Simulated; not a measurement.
# ReSe2: single point with PBEsol+U

Crystal: ReSe2.

```
CELL_PARAMETERS angstrom
3.72076 0.00000 0.00000
-1.86038 3.22227 0.00000
0.00000 0.00000 6.00236
ATOMIC_POSITIONS crystal
Re 0.00000 0.00000 0.00000
Se 0.33333 0.66667 0.25200
Se 0.66667 0.33333 0.74800
```

The cell comes from a database or a generator and needn't be the stable form of this composition.

```yaml
Program: an electronic-structure code
Task: single point
Functional: PBEsol
Potentials_or_basis: built-in PAW
Cutoff: "420 eV (not typed: the program's choice for these potentials)"
k_mesh: 6 × 6 × 3
Occupations: gaussian, width 0.05 eV
Spin: collinear spin, ferromagnetic start
Starting_moments: "[1.0, 0.0, 0.0] μB"
Hubbard_terms: Re d U = 2 eV
Hubbard_projectors: ortho-atomic (the default)
Double_counting: fll (the default)
```

```json
{"Pressure": "-6.9 GPa", "Largest force": "0.954 eV/Å", "Band gap on the k mesh": "none (metal or under the smearing width)", "Net moment": "2.75 μB per cell", "Absolute moment": "2.87 μB per cell", "Site moments": "Re +2.10; Se +0.01 μB"}
```

Forces in eV/Å, atoms in the order of the input:
```
Re   0.000  0.000  0.000
Se   0.000  0.000 -0.954
Se   0.000  0.000  0.954
```

Stress tensor (GPa, compression positive):
```
-6.80  0.00  0.00
 0.00 -6.80  0.00
 0.00  0.00 -7.21
```

Levels at points of the mesh, in eV from the Fermi level:
Spin up:
```tsv
k point	band 22	band 23	band 24	band 25	band 26	band 27	band 28	band 29
(0.00, 0.00, 0.00)	-1.99	-0.31	-0.31	-0.09	2.63	2.63	3.67	4.48
(0.00, -0.50, 0.00)	-2.25	-2.01	-1.92	-1.52	2.24	3.06	5.09	5.35
```
Spin down:
```
            k point  band 19  band 20  band 21  band 22  band 23  band 24  band 25  band 26
 (0.00, 0.00, 0.00)    -3.37    -0.25    -0.25    -0.05     0.33     0.33     0.79     3.35
(0.00, -0.50, 0.00)    -3.20    -3.11    -2.73    -1.88    -0.07     1.57     1.71     3.22
```

Eigenvalues of the final occupation matrices:
```tsv
site	spin	trace	eigenvalues
site 1	1	4.09	0.58 0.58 0.97 0.98 0.98
site 1	2	1.47	0.19 0.20 0.20 0.44 0.44
```

It took 5.5 s on 2 threads of Intel(R) Xeon(R) Processor @ 2.70GHz (shared host), peak memory 0.45 GiB.

Caveat: the magnetic or orbital state may not be the lowest; this functional lacks dispersion, which binds the layers, so the pressure and a relaxed spacing across them are unreliable; the PAW data sets come from PBE, with cores solved anew for the run's functional, which leaves a small shift of forces and pressure. The run has no spin-orbit coupling, so splittings on Re are missing.
